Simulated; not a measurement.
## Li2S (antifluorite): gap against strain (uniaxial along [111], other directions held)

Li2S in the antifluorite structure, relaxed with r2SCAN in a plane-wave code, then strained (uniaxial along [111], other directions held; changes of length per length, axes as in the cell below) with the atoms relaxed again within the symmetry that is left. It is cubic, Fm-3m (No. 225); a = 5.691 Å in the conventional setting, 15.36 Å³ an atom. S has 8 Li at 2.46 Å; Li has 4 S at 2.46 Å. The values are computed, spin-unpolarised, and not measurements.

```yaml
crystal:
  lattice:
    - [0.00000, 2.84529, 2.84529]
    - [2.84529, 0.00000, 2.84529]
    - [2.84529, 2.84529, 0.00000]
  atoms:
    - { symbol: S, position: [0.00000, 0.00000, 0.00000] }
    - { symbol: Li, position: [0.25000, 0.25000, 0.25000] }
    - { symbol: Li, position: [0.75000, 0.75000, 0.75000] }
```

Gaps are the least over each mesh (PBE 8×8×8, r2SCAN 8×8×8, HSE06 6×6×6 when unstrained) and the special points, which keep their unstrained names; stress is the change from the unstrained cell, compression positive.

| strain (%) | gap, PBE (eV) | gap, r2SCAN (eV) | gap, HSE06 (eV) | edges, HSE06 | stress along the strain, r2SCAN (GPa) | energy rise, r2SCAN (meV/atom) |
| --- | --- | --- | --- | --- | --- | --- |
| 0.0 | 3.389 | 3.874 | 4.335 | Γ → X | 0.00 | 0.0 |
| +2.22 | 3.377 | 3.859 | 4.322 | Γ → X | -1.86 | 2.0 |
| +3.0 | 3.372 | 3.854 | 4.317 | Γ → X | -2.45 | 3.6 |
| +4.0 | 3.366 | 3.847 | 4.310 | Γ → X | -3.14 | 6.3 |

The meshes of the hybrids are coarse, so their gaps aren't converged to the digits shown.

Wall times with 3 atoms in the input: PBE single point (4 runs), 0.6 to 1.3 s each; r2SCAN single point (4 runs), 1.5 to 3.3 s each; HSE06 single point (4 runs), 16 to 53 s each. They ran on 2 to 4 threads of Arm Neoverse V1 or Arm Neoverse V2 (where recorded). Each time covers all that its run computed. Some hosts were shared, and the program was a development build.
